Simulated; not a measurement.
# ⁴⁹Ti nuclear quadrupole resonance in Ti5Si3 at a changed volume

Cell: an entry of the Crystallography Open Database (COD), relaxed with PBE at fixed cell and then changed (volume scaled by 0.94, ions relaxed).

Space group P6_3/mcm (No. 193); a = 7.3126, c = 5.0566 Å, γ = 120.00°.

| site | Wyckoff | site symmetry | x | y | z |
| --- | --- | --- | --- | --- | --- |
| Ti1 | 4d | 3.2 | 0.3333 | 0.6667 | 0.0000 |
| Ti5 | 6g | m2m | 0.2475 | 0.0000 | 0.2500 |
| Si | 6g | m2m | 0.6066 | 0.0000 | 0.2500 |

One atom of each set is listed.

Computed with an electronic-structure code: DFT, PBE, plane waves and PAW, scalar-relativistic, 420 eV cutoff, Γ-centred 6×6×7 k-points, Fermi–Dirac smearing 0.05 eV.

⁴⁹Ti: I = 7/2, Q = 247.0 mb (year-2017 value). Static lattice, zero field.

(1) At which frequencies do the ⁴⁹Ti NQR lines lie?

(2) And for ⁴⁷Ti (I = 5/2, Q = 302.0 mb) on Ti5?

Answers

(1) For I = 7/2 and η = 0 the lines are |C_Q|/14 times 1, 2 and 3; η shifts the lowest up most.

| site | atoms | V_zz (10²¹ V/m²) | C_Q (MHz) | η | line frequencies (MHz) |
| --- | --- | --- | --- | --- | --- |
| Ti1 | 4 | -0.84 | -5.01 | 0.00 | 0.358, 0.716, 1.07 |
| Ti5 | 6 | -3.87 | -23.1 | 0.25 | 1.99, 3.20, 4.92 |

(2) C_Q scales with Q to -28.3 MHz, with lines at 4.52, 8.37 MHz.

An axis of threefold or higher order runs through Ti1, so V_zz lies along it and η is zero.

The run finds no gap above 0.1 eV (a metal, or nearly one), so the gradients can move by 10 % or more with the k-mesh. At this changed cell the PBE pressure is 9 GPa.

Cost: the run behind this (16 atoms in its input) needed 13 s of wall time on 4 threads of AMD EPYC 9R45 (Zen 5), with a peak memory of 1.2 GiB. Command: `dft run input.yaml --threads 4 --pin off --max-ram 8192MiB --backend cpu --events-out ev --progress --plain --runs-dir out`. The host was shared, so the time is rough. The program was a development build.
